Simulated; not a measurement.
# Structures of Li2P3: which is lowest?

Plane-wave DFT with scalar-relativistic PAW potentials, cutoff 420 eV, Γ-centred meshes chosen by cell and gap, Gaussian smearing with energies taken to zero width. Every cell was relaxed (cell and atoms) in a run of its own, within the symmetry of its start. Functional: PBE.

Relaxed structures (starts from databases or built by putting these elements on another compound's sites):
A. Cm, 5 atoms in the computed cell, a = 5.028 Å, b = 3.817 Å, c = 9.522 Å, β = 102.6°; sites (symmetry × multiplicity) Li m × 2 + m × 2, P m × 2 + m × 2 + m × 2; start: built
B. Pn-3m, 10 atoms in the computed cell, a = 5.512 Å; sites (symmetry × multiplicity) Li .-3m × 4, P -42.m × 6; start: built
C. P-3m1, 5 atoms in the computed cell, a = 3.229 Å, c = 9.230 Å; sites (symmetry × multiplicity) Li 3m. × 2, P -3m. × 1 + 3m. × 2; start: built

**Question.** Rank them by energy. Could pressure change the order?

**Answer.**
| structure | group | E − E(lowest) (meV/atom) | V (Å³/atom) | gap on mesh (eV) |
| --- | --- | --- | --- | --- |
| A | Cm | 0.0 | 17.84 | 0.00 |
| C | P-3m1 | 68 | 16.67 | 0.00 |
| B | Pn-3m | 422 | 16.75 | 0.00 |

A is lowest, 68 meV/atom under C. C is denser by 1.17 Å³/atom, so pressure favours it: ΔE/ΔV, with ΔE in eV and 1 eV/Å³ = 160.2 GPa, gives about 9 GPa for equal enthalpy if both cells were rigid, a rough figure since the two compress differently. Other structures may lie lower than all of these, and vibrations aren't counted.

Timing: 3 timed runs behind this (PBE cell relaxation; inputs of 5 to 10 atoms) took 6.4 to 65 s of wall time each, on one thread of Arm Neoverse V1 or Intel Xeon 6975P-C (Granite Rapids). Launch command: `dft run input.yaml --threads 1 --pin off --max-ram 2560MiB --backend cpu --events-out ev --progress --plain --runs-dir out`. The hosts were shared with other jobs. The program was a development build.
